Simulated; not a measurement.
## Si2NiPt: computed properties

Method: DFT PBE, scalar-relativistic, plane waves, PAW.

Plane waves to 420 eV, a k mesh through Γ of 14×14×10 on the computed 4-atom cell and Gaussian smearing (0.10 eV); no spin polarisation.

The structure is relaxed at this level of theory with its symmetry kept, and needn't be the ground state of this composition.

```cif
data_structure
_symmetry_space_group_name_H-M 'P4mm'
_symmetry_Int_Tables_number 99
_cell_length_a 3.3085
_cell_length_b 3.3085
_cell_length_c 4.8847
_cell_angle_alpha 90.000
_cell_angle_beta 90.000
_cell_angle_gamma 90.000
_cell_volume 53.47
loop_
_atom_site_label
_atom_site_type_symbol
_atom_site_symmetry_multiplicity
_atom_site_Wyckoff_symbol
_atom_site_fract_x
_atom_site_fract_y
_atom_site_fract_z
_atom_site_occupancy
Si1 Si 1 b 0.50000 0.50000 0.83542 1
Si2 Si 1 a 0.00000 0.00000 0.14974 1
Ni1 Ni 1 a 0.00000 0.00000 0.67544 1
Pt1 Pt 1 b 0.50000 0.50000 0.33939 1
```

| Property | Result |
| --- | --- |
| Space group | P4mm (No. 99) |
| Volume per atom | 13.37 Å³ |
| Formation energy from the elements' standard states (uncorrected) | -0.486 eV/atom |
| Kohn–Sham band gap | none (metal) |
| Density of states at the Fermi level | 1.0 states/eV per cell |
| Orbital (Löwdin) character within 0.5 eV of the Fermi level | Si 3p 37 %, Ni 3d 25 %, Pt 5d 16 %, Si 3s 12 %, unprojected 5 % |
| Bulk modulus | 167 GPa |
| Its pressure derivative | 5.0 |
| Bader charge by site (e) | Si (1 in the cell) 0.63, Si (1 in the cell) 0.82, Ni (1 in the cell) -0.23, Pt (1 in the cell) -1.21 |

Spin-orbit coupling is left out, which matters for the bands of heavy elements.

A magnetic start lost its moments in a first run, so spin was left out; other magnetic orders weren't tried.

The cell was found from a structure generator's guess, not taken from experiment. Löwdin shares on free-atom orbitals overweight diffuse shells.

Wall times with 4 atoms in the input, where recorded: PBE single point (2 runs), 9.6 to 39 s each; PBE cell relaxation, 64 s. They ran on 4 threads of Intel Xeon at 2.7 GHz. Launch command: `dft run input.yaml --threads 4 --pin off --max-ram 8192MiB --backend cpu --events-out ev --progress --plain --runs-dir out`. This isn't a like-for-like benchmark. The hosts were shared, and the program was a development build.
